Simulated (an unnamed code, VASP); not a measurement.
## Two plane-wave programs on Ni

File INCAR:

```
PREC = Accurate ; ENCUT = 520
EDIFF = 1E-7 ; ISMEAR = -1
SIGMA = 0.1 ; LREAL = F
LASPH = T ; NELM = 100
ALGO = Normal ; ISIF = 2
LWAVE = F ; LCHARG = T
GGA = RP ; LELF = T
LVHAR = T ; NBANDS = 22
```

KPOINTS

```
Automatic mesh
0
Gamma
  10 10 15
```

POSCAR

```
Ni
1.0
    4.1873040561      0.0000000000      0.0000000000
   -2.0936520281      3.6263116860      0.0000000000
    0.0000000000      0.0000000000      2.5204365277
Ni
3
Direct
    0.0000000000      1.0000000000      0.0000000000
    0.3333333333      0.6666666667      0.5000000000
    0.6666666667      0.3333333333      0.5000000000
```

Input for the unnamed code:

```yaml
crystal:
  lattice:
    - [4.1873040561, 0.0, 0.0]
    - [-2.0936520281, 3.626311686, 0.0]
    - [0.0, 0.0, 2.5204365277]
  atoms:
    - { symbol: Ni, position: [0.0, 1.0, 0.0] }
    - { symbol: Ni, position: [0.3333333333, 0.6666666667, 0.5] }
    - { symbol: Ni, position: [0.6666666667, 0.3333333333, 0.5] }
hamiltonian:
  xc: rpbe
  pseudopotentials:
    kind: paw
    paw:
      Ni: "pseudopotentials/Ni.paw"
basis:
  ecutwfc: 420
  fft_grid_basis: typed
kpoints:
  mp_grid: { grid: [10, 10, 15], shift: [0, 0, 0] }
magnetization:
  spin_polarized: false
scf:
  occupations: { method: fermi_dirac, width: 0.1 }
  lower_state_search: "off"
output:
  stress: true
```

Alike in both runs: task single point; functional RPBE; k mesh 10 × 10 × 15; occupations fermi-dirac, width 0.1 eV; no spin polarisation.

|  | VASP | unnamed code |
| --- | --- | --- |
| version | VASP 6.6.1 | unnamed code |
| potentials or method | VASP PAW PBE potentials, release 64 (Ni) | plane waves (420 eV) with PAW, scalar-relativistic |
| plane-wave cutoff (eV) | 520 | 420 |
| valence electrons in the cell | 30 | 54 |

```csv
,VASP,unnamed code,unnamed code less VASP
pressure (GPa),-14.4,-14.9,-0.42
largest component of the traceless stress (GPa),0.30,0.36,+0.062
```

With one functional, cell and mesh, what is left measures potentials, basis and numerics. The two sets of potentials don't hold the same shells in valence.

Caveats: the PAW data sets were made with another functional, which shifts forces and pressure a little (VASP); the run has no spin polarisation. Spin polarisation is off, so any magnetic state and its effect on volume and gap are missing.
